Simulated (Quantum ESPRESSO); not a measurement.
CdO:

```
Cd O
1.0
     3.17400    0.00000    0.00000
    -1.58700    2.74876    0.00000
     0.00000    0.00000    5.11300
Cd O
2 2
Direct
  0.33333 0.66667 0.00000
  0.66667 0.33333 0.50000
  0.33333 0.66667 0.38000
  0.66667 0.33333 0.88000
```

Measurements of this composition are mostly on another form, of space group No. 225.

Base run:

* Program: Quantum ESPRESSO 7.5
* Functional: LDA
* Potentials or basis: GBRV 1.5 LDA
* Cutoff: 612 eV
* Density cutoff: 4898 eV
* k mesh: 8 × 8 × 5
* Occupations: fermi-dirac, width 0.05 eV
* Spin: no spin polarisation

Its results: band gap on the k mesh none (metal or under the smearing width); pressure 88.5 GPa.

Q: The run is repeated on the same cell with these changes: functional from LDA to PBE; potentials or basis from GBRV 1.5 LDA to GBRV 1.5 PBE. What comes out?

A: Band gap on the k mesh none (metal or under the smearing width); pressure 105.4 GPa.

Caveats: the pressure on the cell as given is tens of GPa.

Wall times with 4 atoms in the input: LDA single point, 26 s; PBE single point, 27 s. They ran on one thread of Arm Neoverse V1. Launch command: `OMP_NUM_THREADS=1 pw.x -in pw.in > pw.out`. This isn't a like-for-like benchmark. The hosts were shared, so the times are rough.
